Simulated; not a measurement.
Input

```yaml
crystal:
  lattice:
    - [2.6877994115, 0.0, 0.0]
    - [0.0, 2.6877994115, 0.0]
    - [0.0, 0.0, 2.6877994115]
  atoms:
    - { symbol: Re, position: [0.0, 0.0, 0.0] }
hamiltonian:
  xc: revpbe
  pseudopotentials:
    kind: paw
    paw:
      Re: "pseudopotentials/Re.paw"
basis:
  ecutwfc: 420
  fft_grid_basis: typed
kpoints:
  mp_grid: { grid: [14, 14, 14], shift: [0, 0, 0] }
magnetization:
  spin_polarized: false
scf:
  occupations: { method: fermi_dirac, width: 0.1 }
  lower_state_search: "off"
output:
  stress: true
```

Terminal output

```
Engine: dft, x86_64-unknown-linux-gnu
Pseudopotentials: kind: paw
Pseudopotential: Re, paw, valence charge 15, recommended cutoff 420 eV (normal) 
Functional definition: revPBE
  parameter kappa = 1.245
  parameter beta = 0.06672455060314922
  exchange = pbe_x(kappa = kappa, mu = beta*pi^2/3)
  correlation = pbe_c(beta = beta)
Crystal: 1 atoms, lattice volume = 19.417 Å³
Basis set: ecut = 420 eV, 389 PW (Γ)
Bands: 12, of which v1, the nominal top of the filled ones, is band 8 counted from 1 (7 counted from 0)
Symmetry: 48 space group operations
Space group: Pm-3m (ITA 221), of the structure as read, at distance tolerance 2.7e-5 Å
k-points: 120 of 2744
Non-local potential: Re, projectors of the file, l = 0: 3, l = 1: 2, l = 2: 2, l = 3: 1
PAW form: soft (Blöchl's): semilocal exchange-correlation on the pseudo side does not see the compensation charge
PAW frozen core: Re, regenerated for the run's functional, and the local potential with it (the file was generated under x = pbe(κ = 0.804, μ = 0.2195149727645171), c = pbe(β = 0.06672455060314922))
PAW one-centre angular grid: Re, 590 points (default); XC on 64 Gauss nodes
Initial density: superposition of atomic densities (neutral atoms: chi_scale 0, normalization atom), corrected by the library's trained network
Initial wavefunctions: pseudopotential atomic-orbital guess
Functional: x = revpbe(κ = 1.245, μ = 0.2195149727645171), c = pbe(β = 0.06672455060314922)
SCF iter   1: F=—  HF=-10875.761096 eV  |F-HF|=—  |Δ(HF+E_count)|=         —  Δρ=3.64e-3  dr2=1.53e-3  ethr=1.77e-3  ⟨swp⟩=5.0  Hψ=7779  notcnv=0
SCF iter   2: F=—  HF=-10875.761438 eV  |F-HF|=—  |Δ(HF+E_count)|=   3.42e-4  Δρ=1.91e-3  dr2=3.47e-4  ethr=1.02e-5  ⟨swp⟩=1.6  Hψ=2617  notcnv=0
SCF iter   3: F=—  HF=-10875.761637 eV  |F-HF|=—  |Δ(HF+E_count)|=   1.99e-4  Δρ=2.29e-4  dr2=4.41e-6  ethr=2.31e-6  ⟨swp⟩=2.1  Hψ=1923  notcnv=0
SCF iter   4: F=—  HF=-10875.761639 eV  |F-HF|=—  |Δ(HF+E_count)|=   1.27e-6  Δρ=1.53e-5  dr2=9.79e-9  ethr=2.94e-8  ⟨swp⟩=2.0  Hψ=1853  notcnv=0
iter 5 did not close the SCF: its close was put off for the readings that it lacked (scf_convergence_deferred on its scf_iter line)
SCF iter   5: F=-10875.761639 eV  HF=-10875.761639 eV  |F-HF|=3.17e-10  |Δ(HF+E_count)|=   5.24e-9  Δρ=3.00e-6  dr2=8.54e-10  ethr=6.53e-11  ⟨swp⟩=2.4  Hψ=2391  notcnv=0
SCF iter   6: F=-10875.761639 eV  HF=-10875.761639 eV  |F-HF|=0.00e0  |Δ(HF+E_count)|=  3.64e-12  Δρ=2.70e-7  dr2=4.71e-12  ethr=5.69e-12  ⟨swp⟩=1.0  Hψ=3871  notcnv=0
SCF 1 converged in 6 iterations: F = -10875.761639 eV  dr2 = 4.71e-12
SCF converged after 6 iterations
Free energy (F): -10875.761639 eV
Harris-Foulkes:  -10875.761639 eV  (|F-HF|=0.00e0)
Internal energy: -10875.714771 eV  (E = F + TS)
E sigma→0 (E₀):  -10875.738205 eV
Entropy (-TS):   -0.046867 eV (-46.867 meV/atom)
Fermi energy:    17.659902 eV
--- Per-component energies (eV) ---
  E_band       = -168.461229
  E_kinetic    = 533.458815
  E_local      = -1051.762878  (includes V_loc(G=0)·N_el)
  E_nonlocal   = 50.910466
  E_hartree    = 370.585995
  E_xc         = -400.542538
  E_vxc        = -298.972631  (∫ρ·V_xc dr)
  E_paw        = -8668.287345  (= ΣΔE_a)
  E_vpaw       = -143.266867  (= ΣTr[D̂ρ^β])
  E_aug_tail   = -0.000084  (compensation charges beyond the density's cutoff)
  E_ewald      = -1710.063904
  E_core_change = -0.013298  (= ΣΔE_core)
  E_smearing   = -0.046867  (= −TS)
  E_closure    = 0.000000  (closes the sum)
  Σ components = -10875.761639   (vs F -10875.761639, Δ=0.00e0)
--- Stress (GPa, compression-positive) ---
      -22.588959      -0.000000       0.000000
        0.000000     -22.588959      -0.000000
        0.000000       0.000000     -22.588959
  P = ⅓ Tr σ = -22.5890 GPa (-225.890 kbar)
```

Cost: the revPBE equation of state behind this needed 0.91 s of wall time on 2 threads of Intel Xeon Platinum 8488C (Sapphire Rapids). The host was shared with other jobs. The program was a development build.
